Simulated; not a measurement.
Method: DFT PBE, scalar-relativistic, plane waves, PAW. Settings: cutoff 420 eV, Γ-centred meshes spaced at most about 0.3 Å⁻¹, and about 0.25 Å⁻¹ or finer for metals (2π included), Gaussian smearing. No spin polarisation.

These are static total energies at zero pressure.

Compare these two cells of ScSb2P3, each relaxed at this level.

A.

```
Sc Sb P
1.0
     5.15517    0.00000    0.00000
    -2.57759    4.46451    0.00000
     0.00000    0.00000    5.45342
Sc Sb P
1 2 3
Direct
  0.00000 0.00000 0.50000
  0.33333 0.66667 0.00000
  0.66667 0.33333 0.00000
  0.33333 0.66667 0.50000
  0.66667 0.33333 0.50000
  0.00000 0.00000 0.00000
```

B.

```
Sc Sb P
1.0
     3.50638    0.00000    0.00000
     0.00000    3.50638    0.00000
     0.00000    0.00000   10.97079
Sc Sb P
1 2 3
Cartesian
  0.0000 0.0000 0.0000
  1.7532 1.7532 2.7354
  1.7532 1.7532 8.2354
  0.0000 1.7532 5.4854
  1.7532 0.0000 5.4854
  1.7532 1.7532 0.0000
```

Question: Which would you expect to be lower, and how large is the difference?

Answer: B is lower, by 23 meV/atom. A has space group P6/mmm (No. 191), 20.9 Å³/atom and no gap on its mesh; B has space group P4/mmm (No. 123), 22.5 Å³/atom and no gap. Counting P atoms around Sb and Sc (those within 1.25 times the shortest such distance or 1.15 times the sum of covalent radii; a plus sign parts nearer from farther groups), A has Sc 2+6, Sb 2+3 and B has Sc 4, Sb 1+4. A holds Sb–Sb nets (shortest 2.98 Å); in B the shortest Sb–Sb distance is 3.51 Å. The lower one is the more open, so pressure narrows the difference. In A, Sc has 2 P at 2.73 Å and 6 P at 2.98 Å; Sb is surrounded by 2 P at 2.73 Å, 3 P at 2.98 Å and 3 Sb at 2.98 Å; P on a site of symmetry -6m2 has 2 Sb at 2.73 Å, 3 Sc at 2.98 Å and 3 P at 2.98 Å; 1 more site not described. In B, Sc is surrounded by 4 P at 2.48 Å; Sb has 1 P at 2.74 Å and 4 P at 3.26 Å; around P on a site of symmetry mmm lie 4 P at 2.48 Å; 1 more site not described. Both come from invented guesses.

The k mesh leaves some 4 meV/atom of noise in the energy of each metallic cell. Spin–orbit coupling, which can matter for Sb, is left out. Cells relaxed within their symmetry can be saddle points.
